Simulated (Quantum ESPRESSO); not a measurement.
This Quantum ESPRESSO 7.5 run on NaBI needs a look.

Contents of pw.in:

```
&CONTROL
  calculation = 'scf'
  prefix = 'pwscf'
  outdir = './tmp'
  pseudo_dir = './pseudo'
  tprnfor = .true.
  tstress = .true.
  disk_io = 'low'
/
&SYSTEM
  ibrav = 0
  nat = 6
  ntyp = 3
  ecutwfc = 45
  ecutrho = 360
  nbnd = 27
  input_dft = 'pw91'
  occupations = 'smearing'
  smearing = 'mv'
  degauss = 0.00999582
  vdw_corr = 'grimme-d2'
/
&ELECTRONS
  conv_thr = 1.2d-09
  electron_maxstep = 5
  mixing_beta = 0.5
/
ATOMIC_SPECIES
Na    22.9898 na_pbe_v1.5.uspp.F.UPF
B     10.8100 b_pbe_v1.4.uspp.F.UPF
I    126.9045 i_pbe_v1.uspp.F.UPF
CELL_PARAMETERS angstrom
   4.6212712900    0.0000000000    0.0000000000
  -2.3106356400    4.0021383300    0.0000000000
   0.0000000000    0.0000000000    7.5434176800
ATOMIC_POSITIONS crystal
Na     0.0000000000    0.0000000000    0.0232600000
Na     0.0000000000    0.0000000000    0.5232600000
B      0.6666666700    0.3333333300    0.8014000100
B      0.3333333300    0.6666666700    0.3014000100
I      0.6666666700    0.3333333300    0.2200000000
I      0.3333333300    0.6666666700    0.7200000000
K_POINTS automatic
7 7 4 0 0 0
```

Potentials or basis: GBRV 1.5 PBE.

The run is started by

```console
$ OMP_NUM_THREADS=1 pw.x -in pw.in > pw.out
```

pw.out:

```text
This program is part of the open-source Quantum ESPRESSO suite
     for quantum simulation of materials; please cite
         "P. Giannozzi et al., J. Phys.:Condens. Matter 21 395502 (2009);
         "P. Giannozzi et al., J. Phys.:Condens. Matter 29 465901 (2017);
         "P. Giannozzi et al., J. Chem. Phys. 152 154105 (2020);
     in publications or presentations arising from this work. More details at

     IMPORTANT: XC functional enforced from input :
     Exchange-correlation= PW91
                           (   1   4   2   2   0   0   0)
     Any further DFT definition will be discarded
     Please, verify this is what you really want

     Message from routine setup:
     using ibrav=0 with symmetry is DISCOURAGED, use correct ibrav instead

     G-vector sticks info
     --------------------
     sticks:   dense  smooth     PW     G-vecs:    dense   smooth      PW
     Sum        1891     955    265               108609    38467    5865

     Using Slab Decomposition

     bravais-lattice index     =            0
     lattice parameter (alat)  =       8.7329  a.u.
     unit-cell volume          =     941.4956 (a.u.)^3
[... 125 lines left out ...]
     Starting wfcs are   26 randomized atomic wfcs +    1 random wfcs

     Self-consistent Calculation

     iteration #  1     ecut=    45.00 Ry     beta= 0.50
     Davidson diagonalization with overlap
     ethr =  1.00E-02,  avg # of iterations =  5.7

     Threshold (ethr) on eigenvalues was too large:
     Diagonalizing with lowered threshold

     Davidson diagonalization with overlap
     ethr =  3.26E-04,  avg # of iterations =  3.2

     total energy              =    -334.98990927 Ry
     estimated scf accuracy    <       0.11947753 Ry
[... 12 lines left out ...]
     total energy              =    -335.02778859 Ry
     estimated scf accuracy    <       0.00085581 Ry

     iteration #  4     ecut=    45.00 Ry     beta= 0.50
     Davidson diagonalization with overlap
     c_bands:  1 eigenvalues not converged
     ethr =  2.25E-06,  avg # of iterations =  8.9

     total energy              =    -335.02801013 Ry
     estimated scf accuracy    <       0.00013796 Ry

     iteration #  5     ecut=    45.00 Ry     beta= 0.50
     Davidson diagonalization with overlap
     ethr =  3.63E-07,  avg # of iterations =  2.2

     total energy              =    -335.02803816 Ry
     estimated scf accuracy    <       0.00000736 Ry

     End of self-consistent calculation

     convergence NOT achieved after   5 iterations: stopping

=------------------------------------------------------------------------------=
   JOB DONE.
=------------------------------------------------------------------------------=
```

Problem. How did it end, and where is the flaw?

Solution. No converged result was reached. The input holds a flaw that was put in on purpose: too few SCF iterations.

Time and hardware: the Quantum ESPRESSO run behind this (6 atoms in its input) lasted 24 s of wall time on one thread of Intel Xeon 6975P-C (Granite Rapids). The host was shared with other jobs.
